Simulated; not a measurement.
TiOSe (Janus 1T monolayer), relaxed with r2SCAN. In-plane lattice: a = 3.225 Å, b = 3.225 Å, γ = 120.0°; thickness between the outer nuclei 2.46 Å. Ti has 3 O at 2.00 Å and 3 Se at 2.55 Å; O has 3 Ti at 2.00 Å; Se has 3 Ti at 2.55 Å.

The axes x, y and z are those of this cell:
```
CELL_PARAMETERS angstrom
3.22453 0.00000 0.00000
-1.61227 2.79253 0.00000
0.00000 0.00000 29.72460
ATOMIC_POSITIONS crystal
Ti 0.00000 0.00000 0.31408
O 0.33333 0.66667 0.33859
Se 0.66667 0.33333 0.25567
```
The sheet repeats along a and b alone.

Unstrained: r2SCAN gives an indirect gap of 0.312 eV, from Γ to Γ–K (0.70 of the way from Γ); the least direct gap is 0.593 eV at Γ. With HSE06 the valence top lies at Γ and the conduction bottom at Γ–K (0.70 of the way from Γ), 0.824 eV higher; the smallest vertical gap, at Γ, is 0.966 eV. Meshes: r2SCAN 12×12×1, HSE06 6×6×1. Strains are changes of length per length. After each strain the atoms were relaxed again with r2SCAN within the symmetry that the strain leaves, so tilts or polar shifts that break it weren't tested; points keep the names that they have in the unstrained zone. (Calculated; spin-unpolarised; the phase may be known or hypothetical.)

**Question.** Estimate what in-plane biaxial -2.0 % does to the gap.

**Answer.** r2SCAN: the gap goes from 0.312 to 0.158 eV (-0.154 eV); the edges go from Γ → Γ–K (0.70) to Γ → Γ–K (0.69). HSE06: the gap goes from 0.824 to 0.602 eV (-0.222 eV); the edges go from Γ → Γ–K (0.70) to Γ → Γ–K (0.69). The r2SCAN energy rises by 12.8 meV an atom.

**Question.** Apply uniaxial +5.0 % along x, other directions held. How far does the gap move, against the unstrained cell?

**Answer.** HSE06: the gap goes from 0.824 to 0.879 eV (+0.055 eV); it turns from indirect (Γ → Γ–K (0.70)) to direct (Γ).

**Question.** Apply in-plane biaxial -2.5 %. How far does the gap move, against the unstrained cell?

**Answer.** r2SCAN: the gap goes from 0.312 to 0.118 eV (-0.194 eV); the edges go from Γ → Γ–K (0.70) to Γ → Γ–K (0.69); so small a gap is at the limit of these settings. HSE06: the gap goes from 0.824 to 0.543 eV (-0.281 eV); the edges go from Γ → Γ–K (0.70) to Γ → Γ–K (0.69). The r2SCAN energy rises by 20.3 meV an atom.

The runs are scalar-relativistic, without spin-orbit coupling.

Where an edge lies off the special points, it is a point of the mesh or the k point where a search put PBE's edge or least direct gap, reused for the other functionals, whose own edges may lie a little apart.

The meshes of the hybrids are coarse, so their gaps aren't converged to the digits shown.

Wall time of the runs with 3 atoms in the input: r2SCAN single point (3 runs), 7.7 to 8.8 s each; HSE06 single point (4 runs), 70 s to 2.7 min each. They ran on 4 threads of Arm Neoverse V2. Launch command: `dft run input.yaml --threads 4 --pin off --max-ram 5529MiB --backend cpu --events-out ev --progress --plain --runs-dir out`. This isn't a like-for-like benchmark. The hosts were shared, so the times are rough. The program was a development build.
